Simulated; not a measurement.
**Abstraction of F: BOF + C4H9 → BO + C4H9F**

Species: BOF (fluoro(oxo)borane) `O=BF`, singlet; C4H9 (1-butyl radical) `[CH2]CCC`, doublet; BO, doublet; C4H9F (1-fluorobutane) `CCCCF`, singlet. A radical takes F: the energy is the difference in strength between the B–F bond broken and the C–F bond made.

Shapes, held fixed at every level: PBE0-D4/def2-TZVP. Flexible molecules stand in one conformer, not always the lowest. Programs: an electronic-structure code. The zero-point and thermal change to 298 K, harmonic and unscaled (PBE0-D4/def2-TZVP), is +7.8 kJ/mol.

Q: Estimate ΔH(298 K) of this reaction.

A: B2PLYP/def2-TZVPP gives ΔH(298 K) = +205.7 kJ/mol; the levels span +194.6 to +209.4. The median of the levels is +204.8. No measured value is set beside it here. Open shells run unrestricted. Core time is wall time times threads, on shared x86 and Arm servers, and rough.

```csv
level,kind,ΔH(298 K) (kJ/mol),core time (sum over the molecules)
MP2/def2-TZVPP,perturbation theory,+197.8,–
SPW92/def2-TZVPP,LDA,+194.6,19 s
r2SCAN-D4/def2-TZVPP,meta-GGA,+204.8,63 s
B3LYP-D4/def2-TZVPP,global hybrid,+209.4,64 s
PBE0-D4/def2-TZVPP,global hybrid,+202.9,46 s
r2SCAN0-D4/def2-TZVPP,global hybrid,+209.2,77 s
B2PLYP/def2-TZVPP,double hybrid,+205.7,80 s
```

Fluorine transfer from BOF to the butyl radical is strongly endothermic at every level, from +194.6 to +209.4 kJ/mol, so the B–F bond broken is far stronger than the C–F bond made. Both bonds are strongly polar, but boron also has formally empty p orbitals that accept π density from the fluorine lone pairs, which a saturated carbon cannot do. The radicals left behind widen the gap: BO carries its unpaired electron in a σ orbital with much s character on boron, with little delocalisation to stabilise it, whereas the primary alkyl radical gains some relief from hyperconjugation.

Because one bond to fluorine replaces another, much of the error in describing each bond probably cancels, which would explain why even LDA gives the same picture. The spread leaves the sign beyond doubt but doesn't settle the finer value. The reverse reaction, BO taking fluorine from 1-fluorobutane, is correspondingly favourable in enthalpy, though its rate depends on a barrier not computed here.

Timing: 32 timed runs behind this (inputs of 2 to 14 atoms) took 0.51 s to 5.5 min of wall time each (median 3 s), on 2 to 4 threads of AMD EPYC 7R13 or Arm Neoverse V1 (where recorded). Among them: PBE0-D4/def2-TZVPP single point (4 runs), 0.55 to 4.6 s each; r2SCAN0-D4/def2-TZVPP single point (4 runs), 1 to 7.5 s each; r2SCAN-D4/def2-TZVPP single point (4 runs), 1.6 to 6.5 s each; PBE0-D4/def2-TZVP vibrational analysis (4 runs), 4.8 s to 3.5 min each. This isn't a like-for-like benchmark. Some hosts were shared with other jobs. The program was a development build.
